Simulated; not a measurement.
The calculation used DFT PBE, scalar-relativistic, plane waves, PAW. Cutoff 420 eV, Γ-centred meshes of about 0.25 Å⁻¹ or finer for metals and 0.3 Å⁻¹ for insulators (2π included), Gaussian smearing. No spin polarisation.

These are static total energies at zero pressure.

Compare these two cells of Ga₂SnSe, each relaxed at this level.

A.

```xyz
4
Lattice="4.4406 0.0000 0.0000 0.0000 4.4406 0.0000 0.0000 0.0000 5.7716" Properties=species:S:1:pos:R:3 pbc="T T T"
Ga    0.0000    2.2203    1.4831
Ga    2.2203    0.0000    4.2885
Sn    2.2203    2.2203    2.8858
Se    0.0000    0.0000    0.0000
```

B.

```xyz
4
Lattice="3.7587 0.0000 0.0000 -1.8793 3.2551 0.0000 0.0000 0.0000 7.6016" Properties=species:S:1:pos:R:3 pbc="T T T"
Ga    1.8793    1.0850    5.5160
Ga    1.8793    1.0850    2.0855
Sn    0.0000    0.0000    0.0000
Se    0.0000    2.1701    3.8008
```

Question: Which form is favoured at zero pressure, and by what margin per atom?

Answer: A is lower, by 62 meV/atom. A has space group P-4m2 (No. 115), 28.5 Å³/atom and no gap on its mesh; B has space group P-6m2 (No. 187), 23.3 Å³/atom and no gap. Counting Ga or Sn atoms around Se (for each partner element, those within 1.25 times its shortest distance or 1.15 times the sum of covalent radii, where it is the nearest in units of that sum or under 1.3), A has Se 4 and B has Se 6. The lower one is the more open, so pressure narrows the difference. Both come from trial cells of a structure search, whose lowest cell (I-42d, 28.2 Å³/atom) lies 45 meV/atom below the lower of the two.

The zero gap of P-4m2 may come from the functional, which often closes small gaps, or the cell may be a true semimetal. Cells relaxed within their symmetry can be saddle points. Some types were kept out of the candidates beforehand, so the set may lack a known form.

Time and hardware: 3 of the runs behind this (PBE cell relaxation; inputs of 4 to 8 atoms) took 1.8 to 4.9 min of wall time each, on one thread of Intel Xeon at 2.7 GHz. Launch command: `dft run input.yaml --threads 1 --pin off --max-ram 2560MiB --backend cpu --events-out ev --progress --plain --runs-dir out`. The hosts were shared, so the times are rough. The program was a development build.
